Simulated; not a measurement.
## Is this LiBe3 structure a true minimum?

Level of theory: DFT PBE, scalar-relativistic, plane waves, PAW. Plane waves to 420 eV, a k mesh through Γ of 16×16×16 on the computed 4-atom cell and Gaussian smearing (0.10 eV); no spin polarisation.

The cell below (4 atoms, Fm-3m (No. 225)) is relaxed within its symmetry. It is a trial structure, and others of LiBe3 can lie lower.

```
CELL_PARAMETERS angstrom
0.00000 2.61244 2.61244
2.61244 0.00000 2.61244
2.61244 2.61244 0.00000
ATOMIC_POSITIONS crystal
Li 0.00000 0.00000 0.00000
Be 0.50000 0.50000 0.50000
Be 0.25000 0.25000 0.25000
Be 0.75000 0.75000 0.75000
```

For the test a repeat of it with 8 atoms was strained at random by about 1.5 %, the atoms were moved at random (σ = 0.10 Å), and all was relaxed without symmetry on a coarse k mesh with 0.1 eV smearing.

For metals, differences of a few meV/atom aren't resolved.

Task: Is the structure stable against such a distortion?

Result: It returns to Fm-3m (No. 225), within 1 meV/atom of the start's energy. So it is a local minimum, stable against the distortions that fit this cell and this draw; softer or longer ones aren't excluded.

Cost: 3 runs of about 1.6 core-minutes in all, on Intel Xeon 6975P-C (Granite Rapids) (shared hosts).